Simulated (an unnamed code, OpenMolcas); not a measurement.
Errors in the atomisation enthalpy at 298 K

8 molecules with two or more fluorines; the atomisation enthalpy at 298 K in kJ/mol, computed less measured. Shapes, held fixed at every level: PBE0-D4/def2-TZVP. Flexible molecules stand in one conformer, not always the lowest. Thermal terms are harmonic and unscaled (PBE0-D4/def2-TZVP); the spin-orbit lowering of the free atoms is taken from their spectra. Programs: unnamed code, OpenMolcas 26.06. Measured values: Active Thermochemical Tables, CRC Handbook of Chemistry and Physics, NIST-JANAF tables.

Levels: A = SPW92/def2-TZVPP; B = PBE0/STO-3G; C = B3LYP/6-31G* (spherical functions); D = BHLYP-D4/def2-TZVPP.

```
                  molecule  from tabulated heats     A     B     C     D
   SF2 (sulfur difluoride)                   732  +251  -126   -57  -107
AsF3 (arsenic trifluoride)                  1326  +353  -228   -22  -103
   BF3 (boron trifluoride)                  1944  +325   +79    +5  -102
   SOF2 (thionyl fluoride)                  1229  +448  -616   -79  -131
        S2F2 (SMILES FSSF)                  1049  +352  -175  -122  -158
NF3 (nitrogen trifluoride)                   843  +443   +88   +28  -163
   CHF3 (trifluoromethane)                  1869  +420   +13    +5  -126
  SiH2F2 (SMILES F[SiH2]F)                  1836  +198   -62   -80   -90
```

**Question.** Sum up the errors.

**Answer.** 
| level | kind | mean error | mean absolute error | worst case |
| --- | --- | --- | --- | --- |
| SPW92/def2-TZVPP | LDA | +348.8 | 348.8 | SOF2 |
| PBE0/STO-3G | global hybrid | -128.4 | 173.4 | SOF2 |
| B3LYP/6-31G* (spherical functions) | global hybrid | -40.2 | 49.8 | S2F2 |
| BHLYP-D4/def2-TZVPP | global hybrid | -122.5 | 122.5 | NF3 |

On this set B3LYP/6-31G* (spherical functions) has the smallest mean absolute error and SPW92/def2-TZVPP the largest. SPW92/def2-TZVPP is too high in 8 of 8; BHLYP-D4/def2-TZVPP is too low in 8 of 8. The heats of SF2, NF3 come from older tables and can be uncertain by 10 kJ/mol or more. The tabulated values of AsF3, BF3, SOF2, S2F2, SiH2F2 are in doubt (older tables, estimates, or at odds with other calculations) and kept here. Over the 3 molecules whose values aren't doubted the mean absolute errors are A 371.3; B 75.7; C 30.0; D 132.0. Rows in very small basis sets show the basis more than the method. Relativity is left out for As. The set is small.

The overbinding by SPW92 and the underbinding by BHLYP are systematic and far too large to be blamed on doubtful reference heats. The local density approximation describes the exchange and correlation of the separated atoms worse than those of the molecule, so atomisation costs too much. BHLYP errs the other way: its large share of exact exchange removes much of the semilocal exchange that mimics left-right correlation. That correlation matters in bonds between atoms crowded with lone pairs, which fits the large deficit for NF3.

PBE0/STO-3G has errors of both signs, and its lead over BHLYP on the undoubted molecules reverses on the full set, so neither ranking says much about the functional. Its collapse for SOF2, -616, probably reflects the missing d polarisation functions on sulfur, which the short, polar S–O bond needs badly. B3LYP/6-31G* comes out best on both selections, but its near-zero error for CHF3 beside -57 for SF2 suggests that functional and basis errors partly cancel, a balance that need not carry over to larger basis sets.

Timing: wall time on various Arm Neoverse and Intel Xeon processors (where recorded): BHLYP-D4/def2-TZVPP single point in the unnamed code (8 runs, 3 to 5 atoms), 0.35 to 1 s each on 2 to 4 threads; PBE0-D4/def2-TZVP vibrational analysis in the unnamed code (8 runs, 3 to 5 atoms), 2.9 to 21 s each on 2 to 4 threads. Each time covers all that its run computed. Some hosts were shared, and the unnamed code was a development build.
